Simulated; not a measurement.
Theory: DFT PBE, scalar-relativistic, plane waves, PAW. Settings: cutoff 420 eV, Γ-centred meshes spaced at most about 0.3 Å⁻¹, and about 0.25 Å⁻¹ or finer for metals (2π included), Gaussian smearing. No spin polarisation.

These are static total energies at zero pressure.

Two relaxed structures of YZnC4N4:

1. Space group P4/mmm (No. 123), tetragonal, a = 8.055 Å, c = 3.885 Å. Y is surrounded by 4 C at 2.50 Å; around Zn lie 4 N at 2.03 Å; C has 1 N at 1.17 Å and 1 Y at 2.50 Å; N has 1 C at 1.17 Å and 1 Zn at 2.03 Å.

2. Space group P-43m (No. 215), cubic, a = 6.407 Å. Y is surrounded by 4 C at 2.41 Å; around Zn lie 4 N at 1.96 Å; C is surrounded by 1 N at 1.17 Å and 1 Y at 2.41 Å; around N lie 1 C at 1.17 Å and 1 Zn at 1.96 Å.

Problem. Which form is favoured at zero pressure, and by what margin per atom?

Solution. Cell 2 is lower, by 99 meV/atom. Cell 1 has space group P4/mmm (No. 123), 25.2 Å³/atom and no gap on its mesh; cell 2 has space group P-43m (No. 215), 26.3 Å³/atom and no gap. The shortest distance is 1.17 Å (C–N) in cell 1 and 1.17 Å (C–N) in cell 2. The lower one is the more open, so pressure narrows the difference. Even the lower one lies +0.19 eV/atom against the reference forms of the elements (uncorrected), so neither is stable at this level. Both come from invented guesses.

Cells relaxed within their symmetry can be saddle points.
